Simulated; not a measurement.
All numbers below come from an electronic-structure code, DFT PBE, scalar-relativistic, plane waves, PAW. Settings: cutoff 420 eV, Γ-centred meshes spaced at most about 0.3 Å⁻¹, and about 0.25 Å⁻¹ or finer for metals (2π included), Gaussian smearing. Spin is collinear in cells that carry moments; the others ran without spin or lost their moments.

Temperature and zero-point effects are left out.

Question: Which of these relaxed structures of Li4TaO is the lowest in energy?
A.
(parallel moments up to 0.7 μB)
Space group P4/mmm (No. 123). a = 7.310 Å, b = 7.310 Å, c = 3.929 Å, α = 90.00°, β = 90.00°, γ = 90.00°
```tsv
atom	site	symmetry	x	y	z
Li	4n	m2m.	0.7963	0.5000	0.0000
Ta	1d	4/mmm	0.5000	0.5000	0.5000
O	1c	4/mmm	0.5000	0.5000	0.0000
```

B.
(no moments)
Space group Cmmm (No. 65). a = 2.953 Å, b = 11.256 Å, c = 4.450 Å, α = 90.00°, β = 90.00°, γ = 90.00°
| atom | site | symmetry | x | y | z |
| --- | --- | --- | --- | --- | --- |
| Li | 4i | m2m | 0.0000 | 0.6277 | 0.0000 |
| Li | 4f | ..2/m | 0.2500 | 0.7500 | 0.5000 |
| Ta | 2c | mmm | 0.5000 | 0.0000 | 0.5000 |
| O | 2a | mmm | 0.0000 | 0.0000 | 0.0000 |

Answer: A. The other, B, lies 0.31 eV/atom higher. Counting Li or Ta atoms around O (for each partner element, those within 1.25 times its shortest distance or 1.15 times the sum of covalent radii, where it is the nearest in units of that sum or under 1.3; a plus sign parts groups by distance over the sum of covalent radii): A has O 2+4; B has O 8. Both come from invented guesses. The lowest form computed isn't among them: it has space group P4/mmm (No. 123), 15.7 Å³/atom and lies 0.45 eV/atom below the best shown. Even the lowest of the cells shown lies +0.07 eV/atom against the elements.

Spin–orbit coupling, which can matter for Ta, is left out. A magnetic state wasn't ruled out in cells without spin, among them Cmmm. Another magnetic order may lie lower. Cells relaxed within their symmetry can be saddle points. Some types were kept out of the candidates beforehand, so the set may lack a known form.
